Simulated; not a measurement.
Computed with DFT PBE, scalar-relativistic, plane waves, PAW. All cells share a 420 eV cutoff and Γ-centred k meshes spaced at most about 0.3 Å⁻¹ (about 0.25 or finer for metals, 2π included). No spin polarisation.

Each guess is relaxed in cell and atoms at zero pressure, on a coarse mesh first where it starts far from rest and then on a converged one. The steps can't lower the symmetry of the start, but it can rise. Energies are static (0 K, no zero-point motion).

Two unrelaxed guesses for In2GeO2:

A.

```cif
data_structure
_symmetry_space_group_name_H-M 'I4/mmm'
_symmetry_Int_Tables_number 139
_cell_length_a 4.2246
_cell_length_b 4.2246
_cell_length_c 9.9624
_cell_angle_alpha 90.000
_cell_angle_beta 90.000
_cell_angle_gamma 90.000
_cell_volume 177.80
loop_
_atom_site_label
_atom_site_type_symbol
_atom_site_symmetry_multiplicity
_atom_site_Wyckoff_symbol
_atom_site_fract_x
_atom_site_fract_y
_atom_site_fract_z
_atom_site_occupancy
In1 In 4 e 0.00000 0.00000 0.37500 1
Ge1 Ge 2 a 0.00000 0.00000 0.00000 1
O1 O 4 d 0.00000 0.50000 0.25000 1
```

B.

```cif
data_structure
_symmetry_space_group_name_H-M 'I4/mmm'
_symmetry_Int_Tables_number 139
_cell_length_a 3.6499
_cell_length_b 3.6499
_cell_length_c 12.1746
_cell_angle_alpha 90.000
_cell_angle_beta 90.000
_cell_angle_gamma 90.000
_cell_volume 162.19
loop_
_atom_site_label
_atom_site_type_symbol
_atom_site_symmetry_multiplicity
_atom_site_Wyckoff_symbol
_atom_site_fract_x
_atom_site_fract_y
_atom_site_fract_z
_atom_site_occupancy
In1 In 4 e 0.00000 0.00000 0.34300 1
Ge1 Ge 2 a 0.00000 0.00000 0.00000 1
O1 O 4 e 0.00000 0.00000 0.13600 1
```

Question: Do they relax into the same structure? If not, which is lower?

Answer: No. B ends lower, by 29 meV/atom. A: I4/mmm at 17.8 Å³/atom → I4/mmm at 17.5 Å³/atom; B: I4/mmm at 16.2 Å³/atom → I4/mmm at 16.0 Å³/atom. The shortest distance is 2.21 Å (In–O) in the end of A and 2.27 Å (In–O) in the end of B. End of A. Conventional cell: a = 3.827 Å, c = 11.930 Å. In is surrounded by 4 O at 2.21 Å and 4 Ge at 3.30 Å; around Ge lie 8 In at 3.30 Å and 8 O at 3.54 Å; around O lie 4 In at 2.21 Å, 4 O at 2.71 Å and 4 Ge at 3.54 Å. End of B. Conventional cell: a = 3.211 Å, c = 15.542 Å. In has 5 O at 2.27–2.34 Å, 4 In at 3.21 Å and 4 Ge at 3.35 Å; around Ge lie 2 O at 3.03 Å, 4 Ge at 3.21 Å and 8 In at 3.35 Å; around O lie 5 In at 2.27–2.34 Å, 4 O at 2.84 Å and 1 Ge at 3.03 Å.

Ends held by symmetry can be saddle points. Neither end is the lowest form computed: that has space group P3m1 (No. 156) and lies 21 meV/atom below the better end. The k mesh leaves some 4 meV/atom of noise in the energy of each metallic cell. No dispersion correction is applied, so the spacing and binding between layers, chains or molecules are poorly described (I4/mmm at 16.0 Å³/atom), and this can change margins and order among such cells. Some types were kept out of the candidates beforehand, so the set may lack a known form.
